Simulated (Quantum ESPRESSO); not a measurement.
TiO: zone-centre phonons under several settings

```xyz
2
Lattice="2.7083 0.0000 0.0000 0.0000 2.7083 0.0000 0.0000 0.0000 2.7083" Properties=species:S:1:pos:R:3 pbc="T T T"
Ti    0.0000    0.0000    0.0000
O     1.3542    1.3542    1.3542
```

The cell comes from a database or a generator and needn't be the stable form of this composition.

All runs used Quantum ESPRESSO 7.5.

```tsv
level	potentials	k mesh (s: shifted)	geometry	spin	cutoff (eV)	occupations	volume (Å³/atom)	pressure (GPa)	lowest optical mode without the field (cm⁻¹)
PBEsol	SSSP 1.3 efficiency PBE	10 × 10 × 10	relaxed cell	no spin polarisation	748	methfessel-paxton, width 0.272 eV	?	0.1	?
LDA	GBRV 1.5 LDA	10 × 10 × 10s	given cell, atoms relaxed	collinear spin, ferromagnetic start	612	gaussian, width 0.272 eV	9.93	-28.1	185
```

Problem. What stands in the row left open?

Solution. Volume 8.86 Å³/atom; lowest optical mode without the field 323 cm⁻¹.

Caveats: the mesh is thin for the phonons of a metal; the potentials were made for another functional, which shifts forces and pressure (some runs); the cell is more than 3 GPa from zero pressure, which shifts response properties (some runs); the pressure on the cell as given is tens of GPa (some runs).

For the row left open. Caveat: the mesh is thin for the phonons of a metal; the potentials were made for another functional, which shifts forces and pressure.

Wall time of the runs: PBEsol phonon run, 3.9 min; LDA phonon run, 4.3 min. They ran on one thread of Intel Xeon 6975P-C (Granite Rapids). The times give a sense of scale, and aren't a controlled comparison. The hosts were shared, so the times are rough.
